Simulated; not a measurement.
**Two states of BaYNi$_{2}$O$_{5}$**

```xyz
9
Lattice="3.9720 0.0000 0.0000 -0.0488 -7.6293 0.0000 0.0000 0.0000 12.0149" Properties=species:S:1:pos:R:3 pbc="T T T"
Ba    3.7708   -0.1187    0.9577
Y     3.8512   -3.6503    1.0238
Ni    1.8765   -1.9145    3.0189
Ni    2.0112   -5.3437    2.8660
O     1.7656   -7.5837    3.0578
O     0.0304   -2.4104    3.0656
O     1.9044   -2.2931    1.0469
O     3.7421   -5.1702    3.0516
O     2.0594   -5.5484    0.9936
```

Method: r2SCAN; PAW, plane waves to 500 eV, 5×3×1 (shifted by 0.5, 0, 0 steps) mesh, fermi-dirac occupations (width 0.1 eV), atoms fixed.

State A: Ni3 up, Ni4 down, O5 up (collinear spin). State B: Ni3 up, Ni4 up, O5 up, O8 up (collinear spin).

Task: Which state is lower, and how do they differ?

Result: State A is lower by 3.8 meV an atom at zero smearing; in free energy at this smearing B lies +5.1 meV an atom from A. So small a gap isn't resolved on this mesh where a state is a metal.

```json
{"state": "A", "free energy (meV/atom)": "0.0", "largest moment in a small sphere (μB)": "1.62", "net moment (μB/cell)": "0.77", "gap on mesh (eV)": "metal", "pressure (GPa)": "-6.2", "largest force (eV/Å)": "4.25"}
{"state": "B", "free energy (meV/atom)": "5.1", "largest moment in a small sphere (μB)": "1.65", "net moment (μB/cell)": "4.78", "gap on mesh (eV)": "0.13", "pressure (GPa)": "-5.9", "largest force (eV/Å)": "4.24"}
```

Origin: a slab in vacuum, so it need not be a known compound. Caveats: the exchange-correlation potential is rough where the density is thin; semilocal functionals often miss the gap of such magnets; the k mesh is coarse if the cell is a metal; atoms or cell far from equilibrium; stress is the mean over slab and vacuum; the gap is not wide against the smearing.

Cost: of two timed runs behind this (inputs of 9 atoms), the shorter took 94 s of wall time and the longer 2.5 min, on 2 threads (processor not recorded). The program was a development build.
